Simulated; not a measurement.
Computed with DFT PBE, scalar-relativistic, plane waves, PAW. Cutoff 420 eV, Γ-centred meshes of about 0.25 Å⁻¹ or finer for metals and 0.3 Å⁻¹ for insulators (2π included), Gaussian smearing. These runs have no spin polarisation.

These are static total energies at zero pressure.

Compare these two cells of TiGa₂S₄, each relaxed at this level.

A.

```
CELL_PARAMETERS angstrom
3.53815 0.00000 0.00000
-1.76908 3.06413 0.00000
0.00000 0.00000 15.48333
ATOMIC_POSITIONS crystal
Ti 0.00000 0.00000 0.00028
Ga 0.33333 0.66667 0.42010
Ga 0.33333 0.66667 0.57947
S 0.00000 0.00000 0.34741
S 0.00000 0.00000 0.65217
S 0.66667 0.33333 0.91201
S 0.33333 0.66667 0.08855
```

B.

```
CELL_PARAMETERS angstrom
3.63845 0.00000 0.00000
-1.81923 3.15099 0.00000
0.00000 0.00000 13.41945
ATOMIC_POSITIONS crystal
Ti 0.00000 0.00000 0.00000
Ga 0.66667 0.33333 0.72815
Ga 0.33333 0.66667 0.27185
S 0.66667 0.33333 0.89799
S 0.33333 0.66667 0.65110
S 0.33333 0.66667 0.10201
S 0.66667 0.33333 0.34890
```

Question: Which would you expect to be lower, and how large is the difference?

Answer: A is lower, by 62 meV/atom. A has space group P3m1 (No. 156), 24.0 Å³/atom and a gap of 0.42 eV on its mesh; B has space group P-3m1 (No. 164), 22.0 Å³/atom and no gap. Counting S atoms around Ga and Ti (those within 1.25 times the shortest such distance or 1.15 times the sum of covalent radii, 1.27 where that leaves under three), A has Ti 6, Ga 3 and B has Ti 6, Ga 4. In A, around Ti lie 6 S at 2.46 Å; Ga on its first site has 3 S at 2.33 Å and 1 Ga at 2.47 Å; S on its first site has 3 Ga at 2.33 Å; 4 more sites not described. In B, Ti is surrounded by 6 S at 2.51 Å; around Ga lie 4 S at 2.28–2.34 Å; S on its first site is surrounded by 1 Ga at 2.28 Å and 3 Ti at 2.51 Å; 1 more site not described. Both come from trial cells of a structure search.

Weakly bound directions are ill-defined at this level, which has no dispersion term (P3m1, P-3m1), and this can change margins and order among such cells. Kohn–Sham gaps at this level usually fall short of measured ones. Trial moments fell under 0.15 μB along the way in P3m1; another start might hold them. With atoms moved at random, A and B came back.

Time and hardware: 3 of the runs behind this (PBE cell relaxation; inputs of 7 atoms) took 91 s to 15 min of wall time each, on one thread of AMD EPYC (Zen 3). Launch command: `dft run input.yaml --threads 1 --pin off --max-ram 2560MiB --backend cpu --events-out ev --progress --plain --runs-dir out`. The hosts were shared, so the times are rough. The program was a development build.
